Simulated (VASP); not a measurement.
Runs of VASP 6.6.1 on IrS. Symmetry: Fm-3m, No. 225, cubic system. The conventional cell has a = 5.344 Å, b = 5.344 Å, c = 5.344 Å, α = 90.00°, β = 90.00°, γ = 90.00°. Ir (site symmetry m-3m) has 6 S at 2.67 Å as nearest neighbours. Around S (site symmetry m-3m) lie 6 Ir at 2.67 Å. The cell was built by a generator and needn't be a form met in nature.

| task | level | potentials or basis | k mesh | cutoff (eV) | screening parameter | grid for exact exchange (PRECFOCK) | mesh quality | gap on the mesh (eV) | pressure (GPa) |
| --- | --- | --- | --- | --- | --- | --- | --- | --- | --- |
| single point | HSE(alpha, omega) | VASP PAW PBE potentials, release 64 (Ir, S) | 5 × 5 × 5 | 520 | 0.4 | Fast | coarse | none | -25.8 |
| single point | HSE(alpha, omega) | VASP PAW PBE potentials, release 64 (Ir, S) | 5 × 5 × 5 | 520 | 0.2 | Fast | coarse | none | (b) |
| single point | HSE(alpha, omega) | VASP PAW PBE potentials, release 64 (Ir, S) | 5 × 5 × 5 | 520 | 0.1 | Fast | coarse | none | -27.2 |
| single point | HSE(alpha, omega) | VASP PAW PBE potentials, release 64 (Ir, S) | 5 × 5 × 5 | 520 | 0.15 | Fast | coarse | none | (a) |
| single point | HSE(alpha, omega) | VASP PAW PBE potentials, release 64 (Ir, S) | 5 × 5 × 5 | 520 | 0.3 | Fast | coarse | none | -26.2 |

Alike in all rows: no spin polarisation; cell as given; smearing fermi-dirac 0.05 eV.

Fill in the values left out.

(a) -26.8; (b) -26.6.

Caveats: all runs use coarse meshes; the PAW data sets were made with another functional, which shifts forces and pressure a little.

A k mesh can miss the band edges, and the runs leave out spin-orbit coupling on Ir.

A gap of «none» marks a metal or a gap under the smearing width.

Not every run made on this cell is shown here.

Run times: 5 timed runs behind this (HSE(alpha single point; inputs of 2 atoms) needed 4.7 to 12 min of wall time each (median 6.6 min), on one MPI rank of Intel Xeon Platinum 8259CL (Skylake/Cascade Lake). Launch command: `mpirun -np 1 vasp_std > vasp.out`. The hosts were shared with other jobs, which can slow a run.
